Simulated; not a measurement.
Theory: DFT PBE, scalar-relativistic, plane waves, PAW. All cells share a 420 eV cutoff and Γ-centred k meshes spaced about 0.3 Å⁻¹ or finer (0.25 for metals, 2π included). No spin polarisation.

A search over trial structures of Ta₂Al₅ gave this relaxed cell.

```xyz
7
Lattice="4.7517 -1.9185 0.0000 4.7517 1.9185 0.0000 -0.6967 0.0000 6.2431" Properties=species:S:1:pos:R:3 pbc="T T T"
Ta    3.9357    0.0000    1.7556
Ta    4.8711    0.0000    4.4875
Al    7.7188    0.0000    3.5912
Al    6.7266    0.0000    0.9032
Al    1.0879    0.0000    2.6519
Al    2.0801    0.0000    5.3399
Al    0.0000    0.0000    0.0000
```

Task: Is this structure dynamically stable?

Result: As far as tested, yes. The phonons on a 2×2×1 q mesh of the computed 7-atom cell show no imaginary mode. (Phonon run: 10×10×6 k mesh, Gaussian smearing of 0.10 eV.) After random moves of the atoms it relaxes back. The optical modes at Γ run from 125 to 345 cm⁻¹, and the highest mode on the mesh lies at 356 cm⁻¹. Ta has 11 Al at 2.73–2.99 Å and 1 Ta at 2.89 Å; around Al on a site of symmetry m lie 7 Al at 2.74–3.02 Å and 5 Ta at 2.83–2.99 Å; around Al on a second site of symmetry m lie 8 Al at 2.74–2.92 Å and 4 Ta at 2.87–2.92 Å; Al on a site of symmetry 2/m is surrounded by 4 Ta at 2.73 Å and 8 Al at 2.87–2.92 Å.

These runs have no spin–orbit coupling, which can matter for Ta. Phonons of metals hang on the k mesh and the smearing.

Wall times, where recorded: PBE cell relaxation (7 atoms), 2.4 min on one thread; PBE phonon run, 13 min on 3 threads. They ran on Intel Xeon Platinum 8259CL (Skylake/Cascade Lake). The times give a sense of scale, and aren't a controlled comparison. The hosts were shared, so the times are rough. The program was a development build.
